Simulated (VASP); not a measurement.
# GeSe2 (P4_2/nmc) in VASP: a series of runs

Runs on GeSe2. Level: PBE. Tasks: equation of state.

All numbers are computed with VASP 6.6.1; they aren't measurements. Logs are shortened: lines on timing, memory, paths and dates and some standing lists are left out, and cuts for length are marked.

## Step 1: Starting point

Symmetry: P4_2/nmc, No. 137, tetragonal system. Conventional cell: a = 3.729 Å, b = 3.729 Å, c = 12.289 Å, α = 90.00°, β = 90.00°, γ = 90.00°. Around Ge (site symmetry -4m2) lie 4 Se at 2.41 Å. Around Se (site symmetry 2mm) lie 2 Ge at 2.41 Å.

The cell was built by a generator and needn't be a form met in nature.

## Step 2: Equation of state, PBE, 28.48 Å³/atom

INCAR

```
PREC = Accurate
ENCUT = 520
EDIFF = 1E-6
ISMEAR = 0
SIGMA = 0.1
LREAL = F
LASPH = T
NELM = 100
ALGO = Normal
ISIF = 4
LWAVE = F
LCHARG = F
GGA = PE
IBRION = 2
NSW = 30
EDIFFG = -0.02
KPAR = 4
```

KPOINTS

```
Automatic mesh
0
Gamma
  8 8 4
```

POSCAR

```
GeSe2
1.0
    3.7289200000      0.0000000000      0.0000000000
    0.0000000000      3.7289200000      0.0000000000
    0.0000000000      0.0000000000     12.2894100000
Ge Se
2 4
Direct
    0.0000000000      0.0000000000      0.5000000000
    0.5000000000      0.5000000000      0.0000000000
    0.0000000000      0.5000000000      0.3751320000
    0.5000000000      0.0000000000      0.6248680000
    0.0000000000      0.5000000000      0.8751320000
    0.5000000000      0.0000000000      0.1248680000
```

Potentials or basis: VASP PAW PBE potentials, release 64 (Ge_d, Se).

On the command line:

```bash
> cat potpaw_PBE.64/Ge_d/POTCAR potpaw_PBE.64/Se/POTCAR > POTCAR
> mpirun -np 4 vasp_std > vasp.out
```

OUTCAR:

```text
PREC = Accurate
   ENCUT = 520
   EDIFF = 1E-6
   ISMEAR = 0
   LREAL = F
   LASPH = T
   NELM = 100
   ISIF = 4
   GGA = PE
   IBRION = 2
   NSW = 30
   EDIFFG = -0.02

 ion  position               nearest neighbor table
   1  0.000  0.000  0.500-   3 2.41   4 2.41   3 2.41   4 2.41
   2  0.500  0.500  0.000-   5 2.41   6 2.41   6 2.41   5 2.41
   3  0.000  0.500  0.375-   1 2.41   1 2.41
   4  0.500  0.000  0.625-   1 2.41   1 2.41
   5  0.000  0.500  0.875-   2 2.41   2 2.41
   6  0.500  0.000  0.125-   2 2.41   2 2.41

  LATTYP: Found a simple tetragonal cell.
 ALAT       =     3.7289200000
 C/A-ratio  =     3.2957022409

  Lattice vectors:

 A1 = (   3.7289200000,   0.0000000000,   0.0000000000)
 A2 = (   0.0000000000,   3.7289200000,   0.0000000000)
 A3 = (   0.0000000000,   0.0000000000,  12.2894100000)

Analysis of symmetry for initial positions (statically):
=====================================================================
 Subroutine PRICEL returns:
 Original cell was already a primitive cell.

 Routine SETGRP: Setting up the symmetry group for a
 simple tetragonal supercell.

 Subroutine GETGRP returns: Found 16 space group operations
 (whereof  8 operations were pure point group operations)
 out of a pool of 16 trial point group operations.

The static configuration has the point symmetry D_2d.
 The point group associated with its full space group is D_4h.

Analysis of symmetry for dynamics (positions and initial velocities):
=====================================================================
 Subroutine PRICEL returns:
 Original cell was already a primitive cell.

 Routine SETGRP: Setting up the symmetry group for a
 simple tetragonal supercell.

 Subroutine GETGRP returns: Found 16 space group operations
 (whereof  8 operations were pure point group operations)
 out of a pool of 16 trial point group operations.

The dynamic configuration has the point symmetry D_2d.
 The point group associated with its full space group is D_4h.

 Subroutine INISYM returns: Found 16 space group operations
 (whereof  8 operations are pure point group operations),
 and found     1 'primitive' translations

----------------------------------------------------------------------------------------

                                     Primitive cell

  volume of cell :     170.8823

  direct lattice vectors                    reciprocal lattice vectors
     3.728920000  0.000000000  0.000000000     0.268174163  0.000000000  0.000000000
     0.000000000  3.728920000  0.000000000     0.000000000  0.268174163  0.000000000
     0.000000000  0.000000000 12.289410000     0.000000000  0.000000000  0.081370871

  length of vectors
     3.728920000  3.728920000 12.289410000     0.268174163  0.268174163  0.081370871

  position of ions in fractional coordinates (direct lattice)
     0.000000000  0.000000000  0.500000000
     0.500000000  0.500000000  0.000000000
     0.000000000  0.500000000  0.375132000
     0.500000000  0.000000000  0.624868000
     0.000000000  0.500000000  0.875132000
     0.500000000  0.000000000  0.124868000

  ion indices of the primitive-cell ions
   primitive index   ion index
                 1           1
                 2           2
                 3           3
                 4           4
                 5           5
                 6           6

----------------------------------------------------------------------------------------

 KPOINTS: Automatic mesh

Automatic generation of k-mesh.
 Grid dimensions read from file:
 generate k-points for:    8    8    4

 Generating k-lattice:

  Cartesian coordinates                     Fractional coordinates (reciprocal lattice)
     0.033521770  0.000000000  0.000000000     0.125000000  0.000000000  0.000000000
     0.000000000  0.033521770  0.000000000     0.000000000  0.125000000  0.000000000
     0.000000000  0.000000000  0.020342718     0.000000000  0.000000000  0.250000000

  Length of vectors
     0.033521770  0.033521770  0.020342718

  Shift w.r.t. Gamma in fractional coordinates (k-lattice)
     0.000000000  0.000000000  0.000000000

 Subroutine IBZKPT returns following result:
 ===========================================

 Found     45 irreducible k-points:

 Following reciprocal coordinates:
            Coordinates               Weight
  0.000000  0.000000  0.000000      1.000000
  0.125000  0.000000  0.000000      4.000000
  0.250000  0.000000  0.000000      4.000000
  0.375000  0.000000  0.000000      4.000000
  0.500000  0.000000  0.000000      2.000000
  0.125000  0.125000  0.000000      4.000000
[... 16 lines left out ...]
  0.375000  0.125000  0.250000     16.000000
  0.500000  0.125000  0.250000      8.000000
 [... further k-points ...]
   k-points           NKPTS =     45   k-points in BZ     NKDIM =     45   number of bands    NBANDS=     31
   number of dos      NEDOS =    301   number of ions     NIONS =      6
   total plane-waves  NPLWV =  75264
   dimension x,y,z NGX =    28 NGY =   28 NGZ =   96
   dimension x,y,z NGXF=    56 NGYF=   56 NGZF=  192
   ions per type =               2   4
   NGX,Y,Z   is equivalent  to a cutoff of  12.48, 12.48, 12.99 a.u.
   NGXF,Y,Z  is equivalent  to a cutoff of  24.97, 24.97, 25.97 a.u.
 SYSTEM =  unknown system
   PREC   = accura    normal or accurate (medium, high low for compatibility)
   ISTART =      0    job   : 0-new  1-cont  2-samecut
   ICHARG =      2    charge: 1-file 2-atom 10-const
   ISPIN  =      1    spin polarized calculation?
   LNONCOLLINEAR =      F non collinear calculations
   LSORBIT =      F    spin-orbit coupling
   LASPH  =      T    aspherical Exc in radial PAW
   ENCUT  =  520.0 eV  38.22 Ry    6.18 a.u.   6.93  6.93 22.85*2*pi/ulx,y,z
   NELM   =    100;   NELMIN=  2; NELMDL= -5     # of ELM steps
   EDIFF  = 0.1E-05   stopping-criterion for ELM
   LREAL  =      F    real-space projection
   EDIFFG = -.2E-01   stopping-criterion for IOM
   NSW    =     30    number of steps for IOM
   IBRION =      2    ionic relax: 0-MD 1-quasi-New 2-CG
   NFREE  =      1    steps in history (QN), initial steepest desc. (CG)
   ISIF   =      4    stress and relaxation
   ISYM   =      2    0-nonsym 1-usesym 2-fastsym
   POTIM  = 0.5000    time-step for ionic-motion
   TEBEG  =    0.0;   TEEND  =   0.0 temperature during run
   PSTRESS=    0.0 pullay stress
   NELECT =      52.0000    total number of electrons
   NUPDOWN=      -1.0000    fix difference up-down
   EMIN   =  10.00;   EMAX   =-10.00  energy-range for DOS
   EFERMI =   0.00;   METHOD = LEGACY
   ISMEAR =     0;   SIGMA  =   0.10  broadening in eV -4-tet -1-fermi 0-gaus
   EFERMI_NEDOS =   21; number of points for ismear=-14 and -15
   IALGO  =     38    algorithm
   IMIX   =      4    mixing-type and parameters
     AMIX     =   0.40;   BMIX     =  1.00
     AMIX_MAG =   1.60;   BMIX_MAG =  1.00
  volume/ion in A,a.u.               =      28.48       192.20
  Fermi-wavevector in a.u.,A,eV,Ry     =   1.101143  2.080858 16.497268  1.212515
  Thomas-Fermi vector in A             =   2.237565
   LORBIT       =      0    0 simple, 1 ext, 2 COOP (PROOUT), +10 PAW based schemes
   GGA     = PE    functional components
   LHFCALC =     F    Hartree Fock is set to
   AEXX    =    0.0000 exact exchange contribution
   IVDW    =     0    specifies the selected vdW correction
   LEPSILON=     F    determine dielectric tensor
   LRPA    =     F    only Hartree local field effects (RPA)
 conjugate gradient relaxation of ions
 non-spin polarized calculation
 Gauss-broadening in eV      SIGMA  =   0.10
  energy-cutoff  :      520.00
  volume of cell :      170.88
 maximum number of plane-waves:      4636
 NGX is ok and might be reduce to    28
   NGX = 13   NGY = 13   NGZ = 45

 number of electron      51.9999978 magnetization

 Free energy of the ion-electron system (eV)
  ---------------------------------------------------
  ext. energy  EPLUGINS =         0.00000000
  ---------------------------------------------------
  free energy    TOTEN  =       -24.31713212 eV

  energy without entropy =      -24.31598890  energy(sigma->0) =      -24.31656051

 E-fermi :   2.4794     XC(G=0):  -8.6144

 val. band max:        2.4374908715   @ k =   0.0000   0.0000   0.0000
 cond. band min:       2.7018445281   @ k =   0.0000   0.0000   0.2500
 fundamental gap:      0.2643536566
 Fermi energy:         2.4794482161

 k-point     1 :       0.0000    0.0000    0.0000
  band No.  band energies     occupation
      1     -22.9814      2.00000
      2     -22.9813      2.00000
      3     -22.9770      2.00000
      4     -22.9770      2.00000
      5     -22.9770      2.00000
      6     -22.9770      2.00000
[... 23 lines left out ...]
     30       3.8544      0.00000
     31       6.9880      0.00000

 k-point     2 :       0.1250    0.0000    0.0000
  band No.  band energies     occupation
      1     -22.9816      2.00000
      2     -22.9816      2.00000
      3     -22.9769      2.00000
      4     -22.9769      2.00000
      5     -22.9765      2.00000
      6     -22.9765      2.00000
[... 23 lines left out ...]
     30       4.6388      0.00000
     31       6.8217      0.00000

 k-point     3 :       0.2500    0.0000    0.0000
  band No.  band energies     occupation
      1     -22.9839      2.00000
      2     -22.9839      2.00000
      3     -22.9767      2.00000
      4     -22.9767      2.00000
      5     -22.9740      2.00000
      6     -22.9740      2.00000
[... 23 lines left out ...]
     30       5.9316      0.00000
     31       6.3655      0.00000

 k-point     4 :       0.3750    0.0000    0.0000
  band No.  band energies     occupation
      1     -22.9867      2.00000
      2     -22.9867      2.00000
      3     -22.9766      2.00000
      4     -22.9766      2.00000
      5     -22.9716      2.00000
      6     -22.9716      2.00000
[... 23 lines left out ...]
     30       6.0089      0.00000
     31       6.5341      0.00000

 k-point     5 :       0.5000    0.0000    0.0000
  band No.  band energies     occupation
      1     -22.9879      2.00000
      2     -22.9879      2.00000
      3     -22.9765      2.00000
      4     -22.9765      2.00000
      5     -22.9708      2.00000
      6     -22.9708      2.00000
[... 23 lines left out ...]
     30       5.9680      0.00000
     31       6.4191      0.00000
[... 542 lines left out ...]
     30       5.0604      0.00000
     31       6.5503      0.00000

 k-point    22 :       0.2500    0.1250    0.2500
  band No.  band energies     occupation
      1     -22.9837      2.00000
      2     -22.9837      2.00000
      3     -22.9790      2.00000
      4     -22.9790      2.00000
      5     -22.9712      2.00000
      6     -22.9712      2.00000
[... 23 lines left out ...]
     30       6.0307      0.00000
     31       6.3854      0.00000

 k-point    23 :       0.3750    0.1250    0.2500
  band No.  band energies     occupation
      1     -22.9866      2.00000
      2     -22.9866      2.00000
      3     -22.9788      2.00000
      4     -22.9788      2.00000
      5     -22.9687      2.00000
      6     -22.9687      2.00000
[... 23 lines left out ...]
     30       6.0209      0.00000
     31       6.2111      0.00000

 k-point    24 :       0.5000    0.1250    0.2500
  band No.  band energies     occupation
      1     -22.9878      2.00000
      2     -22.9878      2.00000
      3     -22.9787      2.00000
      4     -22.9787      2.00000
      5     -22.9679      2.00000
      6     -22.9679      2.00000
[... 23 lines left out ...]
     30       5.8131      0.00000
     31       6.4053      0.00000

 [... further k-points ...]
[... 5 lines left out ...]
  --------------------------------------------------------------------------------------
  -------------------------------------------------------------------------------------
  Total       -0.0125148     -0.0125148      0.0082105      0.0000000      0.0000000     -0.0000000
  in kB       -0.1173380     -0.1173380      0.0769809      0.0000000      0.0000000     -0.0000000
  external PRESSURE =      -0.0525650 kB  Pullay stress =       0.0000000 kB

 VOLUME and BASIS-vectors are now :
 -----------------------------------------------------------------------------
  energy-cutoff  :      520.00
  volume of cell :      170.88
      direct lattice vectors                 reciprocal lattice vectors
     3.728920000  0.000000000  0.000000000     0.268174163  0.000000000  0.000000000
     0.000000000  3.728920000  0.000000000     0.000000000  0.268174163  0.000000000
     0.000000000  0.000000000 12.289410000     0.000000000  0.000000000  0.081370871

 POSITION                                       TOTAL-FORCE (eV/Angst)
 -----------------------------------------------------------------------------------
      0.00000      0.00000      6.14471        -0.000000     -0.000000      0.000000
      1.86446      1.86446      0.00000         0.000000     -0.000000      0.000000
      0.00000      1.86446      4.61015        -0.000000      0.000000      0.004571
      1.86446      0.00000      7.67926        -0.000000     -0.000000     -0.004571
      0.00000      1.86446     10.75486        -0.000000      0.000000      0.004571
      1.86446      0.00000      1.53455        -0.000000     -0.000000     -0.004571
 -----------------------------------------------------------------------------------
    total drift:                                0.000000      0.000000      0.000000

  FREE ENERGIE OF THE ION-ELECTRON SYSTEM (eV)
  ---------------------------------------------------
  free  energy   TOTEN  =       -24.3171321223 eV

  energy  without entropy=      -24.3159888991  energy(sigma->0) =      -24.31656051

 reached required accuracy - stopping structural energy minimisation
```

Wall time 40 s (4 MPI ranks of Intel Xeon 6975P-C (Granite Rapids), shared host); peak memory 0.38 GiB.

Results:

- Free energy: -24.3171 eV
- Pressure: 0.0 GPa
- Largest force: 0.005 eV/Å
- Band gap on the k mesh: none (metal or under the smearing width)

Caveat: this functional lacks dispersion, which binds the layers, so the pressure and a relaxed spacing across them are unreliable.

## Step 3: Equation of state, PBE, 27.63 Å³/atom (volume scaled by 0.97)

INCAR is that of step 2.

KPOINTS is that of step 2.

POSCAR, as its differences from that of step 2:

```diff
@@ -2,5 +2,5 @@
 1.0
-    3.7289200000      0.0000000000      0.0000000000
-    0.0000000000      3.7289200000      0.0000000000
-    0.0000000000      0.0000000000     12.2894100000
+    3.6912515660      0.0000000000      0.0000000000
+    0.0000000000      3.6912515660      0.0000000000
+    0.0000000000      0.0000000000     12.1652660578
 Ge Se
```

Potentials or basis: VASP PAW PBE potentials, release 64 (Ge_d, Se).

On the command line:

```bash
> cat potpaw_PBE.64/Ge_d/POTCAR potpaw_PBE.64/Se/POTCAR > POTCAR
> mpirun -np 4 vasp_std > vasp.out
```

It took 1.9 min on 4 MPI ranks of Intel Xeon 6975P-C (Granite Rapids), shared host; peak memory 0.38 GiB.

It converged, with:

```
Free energy            : -24.3118 eV
Pressure               : 0.3 GPa
Largest force          : 0.011 eV/Å
Band gap on the k mesh : none (metal or under the smearing width)
```

Caveat: this functional lacks dispersion, which binds the layers, so the pressure and a relaxed spacing across them are unreliable.

(Part 1 of 2 ends here.)
